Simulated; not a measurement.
Input

```yaml
crystal:
  lattice:
    - [-1.4313465332, 1.4313465332, 1.4313465332]
    - [1.4313465332, -1.4313465332, 1.4313465332]
    - [1.4313465332, 1.4313465332, -1.4313465332]
  atoms:
    - { symbol: Cr, position: [0.0, 0.0, 0.0] }
hamiltonian:
  xc: revpbe
  pseudopotentials:
    kind: paw
    paw:
      Cr: "pseudopotentials/Cr.paw"
basis:
  ecutwfc: 420
  fft_grid_basis: typed
kpoints:
  mp_grid: { grid: [25, 25, 25], shift: [0, 0, 0] }
magnetization:
  spin_polarized: false
scf:
  occupations: { method: fermi_dirac, width: 0.1 }
```

and its output:

```
Engine: dft, aarch64-unknown-linux-gnu
Pseudopotentials: kind: paw
Pseudopotential: Cr, paw, valence charge 14, recommended cutoff 420 eV (normal) 
Functional definition: revPBE
  parameter kappa = 1.245
  parameter beta = 0.06672455060314922
  exchange = pbe_x(kappa = kappa, mu = beta*pi^2/3)
  correlation = pbe_c(beta = beta)
Crystal: 1 atoms, lattice volume = 11.730 Å³
Basis set: ecut = 420 eV, 225 PW (Γ)
Bands: 11, of which v1, the nominal top of the filled ones, is band 7 counted from 1 (6 counted from 0)
Symmetry: 48 space group operations
Space group: Im-3m (ITA 229), of the structure as read, at distance tolerance 2.3e-5 Å
k-points: 455 of 15625
Non-local potential: Cr, projectors of the file, l = 0: 3, l = 1: 2, l = 2: 3, l = 3: 1
PAW form: soft (Blöchl's): semilocal exchange-correlation on the pseudo side does not see the compensation charge
PAW frozen core: Cr, regenerated for the run's functional, and the local potential with it (the file was generated under x = pbe(κ = 0.804, μ = 0.2195149727645171), c = pbe(β = 0.06672455060314922))
PAW one-centre angular grid: Cr, 590 points (default); XC on 64 Gauss nodes
Initial density: superposition of atomic densities (neutral atoms: chi_scale 0, normalization atom), corrected by the library's trained network
Initial wavefunctions: pseudopotential atomic-orbital guess
Functional: x = revpbe(κ = 1.245, μ = 0.2195149727645171), c = pbe(β = 0.06672455060314922)
SCF iter   1: F=—  HF=-3380.950918 eV  |F-HF|=—  |Δ(HF+E_count)|=         —  Δρ=2.49e-3  dr2=1.72e-4  ethr=1.77e-3  ⟨swp⟩=3.9  Hψ=24372  notcnv=0
SCF iter   2: F=—  HF=-3380.951311 eV  |F-HF|=—  |Δ(HF+E_count)|=   3.93e-4  Δρ=1.21e-3  dr2=5.26e-5  ethr=1.23e-6  ⟨swp⟩=2.4  Hψ=11403  notcnv=0
SCF iter   3: F=—  HF=-3380.951415 eV  |F-HF|=—  |Δ(HF+E_count)|=   1.04e-4  Δρ=6.93e-4  dr2=1.35e-5  ethr=3.76e-7  ⟨swp⟩=3.0  Hψ=8619  notcnv=0
iter 4 did not close the SCF: its close was put off for the readings that it lacked (scf_convergence_deferred on its scf_iter line)
SCF iter   4: F=-3380.951464 eV  HF=-3380.951464 eV  |F-HF|=3.11e-9  |Δ(HF+E_count)|=   4.91e-5  Δρ=1.63e-5  dr2=1.33e-8  ethr=9.66e-8  ⟨swp⟩=2.2  Hψ=6867  notcnv=0
iter 5 did not close the SCF: its close was put off for the readings that it lacked (scf_convergence_deferred on its scf_iter line)
SCF iter   5: F=-3380.951464 eV  HF=-3380.951464 eV  |F-HF|=8.79e-9  |Δ(HF+E_count)|=   1.49e-8  Δρ=1.15e-5  dr2=1.11e-8  ethr=9.48e-11  ⟨swp⟩=2.0  Hψ=8459  notcnv=0
SCF iter   6: F=-3380.951464 eV  HF=-3380.951464 eV  |F-HF|=3.82e-11  |Δ(HF+E_count)|=   2.70e-9  Δρ=5.67e-7  dr2=6.31e-12  ethr=7.93e-11  ⟨swp⟩=1.0  Hψ=13958  notcnv=0
SCF 1 converged in 6 iterations: F = -3380.951464 eV  dr2 = 6.31e-12
SCF converged after 6 iterations
Free energy (F): -3380.951464 eV
Harris-Foulkes:  -3380.951464 eV  (|F-HF|=3.82e-11)
Internal energy: -3380.926614 eV  (E = F + TS)
E sigma→0 (E₀):  -3380.939039 eV
Entropy (-TS):   -0.024850 eV (-24.850 meV/atom)
Fermi energy:    19.183102 eV
--- Per-component energies (eV) ---
  E_band       = -148.446448
  E_kinetic    = 342.956661
  E_local      = -1187.127785  (includes V_loc(G=0)·N_el)
  E_nonlocal   = 77.480769
  E_hartree    = 517.736946
  E_xc         = -140.238121
  E_vxc        = -178.745529  (∫ρ·V_xc dr)
  E_paw        = -1197.737968  (= ΣΔE_a)
  E_vpaw       = -238.484800  (= ΣTr[D̂ρ^β])
  E_aug_tail   = 0.000340  (compensation charges beyond the density's cutoff)
  E_ewald      = -1793.961031
  E_core_change = -0.036424  (= ΣΔE_core)
  E_smearing   = -0.024850  (= −TS)
  E_closure    = -0.000000  (closes the sum)
  Σ components = -3380.951464   (vs F -3380.951464, Δ=0.00e0)
```

Cost: a run of the calculation behind this took 0.82 s on 4 threads (processor not recorded). The program was a development build.
